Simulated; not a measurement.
LaAs (zincblende): zone-centre phonons and dielectric response

Perturbation theory with PBEsol in a plane-wave code on the PBEsol cell, ground state and force constants on a 6×6×6 mesh. Note: simulated data, non-magnetic, for a generated structure that need not be the stable one.

It is cubic, F-43m (No. 216); a = 6.718 Å in the conventional setting, 37.91 Å³ an atom. La has 4 As at 2.91 Å; As has 4 La at 2.91 Å.

```
CELL_PARAMETERS angstrom
0.00000 3.35921 3.35921
3.35921 0.00000 3.35921
3.35921 3.35921 0.00000
ATOMIC_POSITIONS crystal
La 0.00000 0.00000 0.00000
As 0.25000 0.25000 0.25000
```

Optical modes without the longitudinal term:
```tsv
ω (cm⁻¹)	degeneracy	IR intensity, summed over the level ((D/Å)²/amu)
168	3	13.94
```

The optical mode at Γ lies at 168 cm⁻¹ without the longitudinal term. With the long-range field the highest mode reaches 209 cm⁻¹.

ε∞: 8.58 in all directions. With the ions relaxed, ε⁰ is 13.2 in all directions. Born charges, averaged over directions: La +3.13, As -3.13 e.

With one polar mode in a cubic crystal the Lyddane-Sachs-Teller relation applies: (ω_LO/ω_TO)² = (208.9/168.5)² = 1.537, and ε⁰/ε∞ = 13.186/8.580 = 1.537. The refractive index √ε∞ is 2.93.

For comparison, on the r2SCAN cell the mean ε∞ is 7.37 with r2SCAN (ground state on 6×6×6; least gap 1.68 eV), 8.19 with PBE (ground state on 6×6×6; least gap 1.44 eV).

The runs are scalar-relativistic, without spin-orbit coupling.

Run times: 8 timed runs behind this needed 3.4 to 74 s of wall time each (median 11 s), on 2 threads of Arm Neoverse V1. For example: PBE band structure (2 atoms), 3.4 s; r2SCAN single point (2 atoms), 4.3 s; PBEsol relaxation (2 atoms), 6.5 s; PBE relaxation (2 atoms), 11 s; r2SCAN relaxation (2 atoms), 11 s; PBEsol phonon run, 35 s. The times give a sense of scale, and aren't a controlled comparison. The hosts were shared, and the program was a development build.
